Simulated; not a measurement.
The calculation used DFT PBE, scalar-relativistic, plane waves, PAW, and for the lanthanide a 4f-in-core norm-conserving potential. Settings: cutoff 690 eV, Γ-centred meshes spaced at most about 0.3 Å⁻¹, and about 0.25 Å⁻¹ or finer for metals (2π included), Gaussian smearing. No spin polarisation in the final relaxations.

These are static total energies at zero pressure.

Compare these two cells of HoGe4Bi, each relaxed at this level.

A.

```yaml
crystal:
  lattice:
    - [0.00000, 4.02500, 4.02500]
    - [4.02500, 0.00000, 4.02500]
    - [4.02500, 4.02500, 0.00000]
  atoms:
    - { symbol: Ho, position: [0.75000, 0.75000, 0.75000] }
    - { symbol: Ge, position: [0.37477, 0.87568, 0.37477] }
    - { symbol: Ge, position: [0.37477, 0.37477, 0.37477] }
    - { symbol: Ge, position: [0.87568, 0.37477, 0.37477] }
    - { symbol: Ge, position: [0.37477, 0.37477, 0.87568] }
    - { symbol: Bi, position: [0.00000, 0.00000, 0.00000] }
```

B.

```yaml
crystal:
  lattice:
    - [4.98696, 0.00000, 0.00000]
    - [-2.49348, 4.31883, 0.00000]
    - [0.00000, 0.00000, 6.18169]
  atoms:
    - { symbol: Ho, position: [0.00000, 0.00000, 0.00000] }
    - { symbol: Ge, position: [0.33333, 0.66667, 0.75365] }
    - { symbol: Ge, position: [0.33333, 0.66667, 0.24635] }
    - { symbol: Ge, position: [0.66667, 0.33333, 0.75365] }
    - { symbol: Ge, position: [0.66667, 0.33333, 0.24635] }
    - { symbol: Bi, position: [0.00000, 0.00000, 0.50000] }
```

Question: Which would you expect to be lower, and how large is the difference?

Answer: A is lower, by 37 meV/atom. A has space group F-43m (No. 216), 21.7 Å³/atom and no gap on its mesh; B has space group P6/mmm (No. 191), 22.2 Å³/atom and no gap. In A, Ho is surrounded by 12 Ge at 3.34 Å and 4 Bi at 3.49 Å; Ge has 6 Ge at 2.84–2.85 Å, 3 Bi at 3.34 Å and 3 Ho at 3.34 Å; Bi is surrounded by 12 Ge at 3.34 Å and 4 Ho at 3.49 Å. In B, around Ho lie 2 Bi at 3.09 Å and 12 Ge at 3.26 Å; Ge has 5 Ge at 2.88–3.14 Å, 3 Ho at 3.26 Å and 3 Bi at 3.28 Å; around Bi lie 2 Ho at 3.09 Å and 12 Ge at 3.28 Å. Both come from invented guesses. A third cell relaxed alike, in Cmmm, lies 14 meV/atom below the lower of the two.

Spin–orbit coupling, which can matter for Bi, is left out. Cells relaxed within their symmetry can be saddle points.

The lanthanide is trivalent by construction, without f bands, f moments or other valences.

Timing: 3 of the runs behind this (PBE cell relaxation; inputs of 6 atoms) took 5.3 to 24 min of wall time each, on one thread of Intel Xeon at 2.5 GHz (Skylake/Cascade Lake). Launch command: `dft run input.yaml --threads 1 --pin off --max-ram 2560MiB --backend cpu --events-out ev --progress --plain --runs-dir out`. The hosts were shared, so the times are rough. The program was a development build.
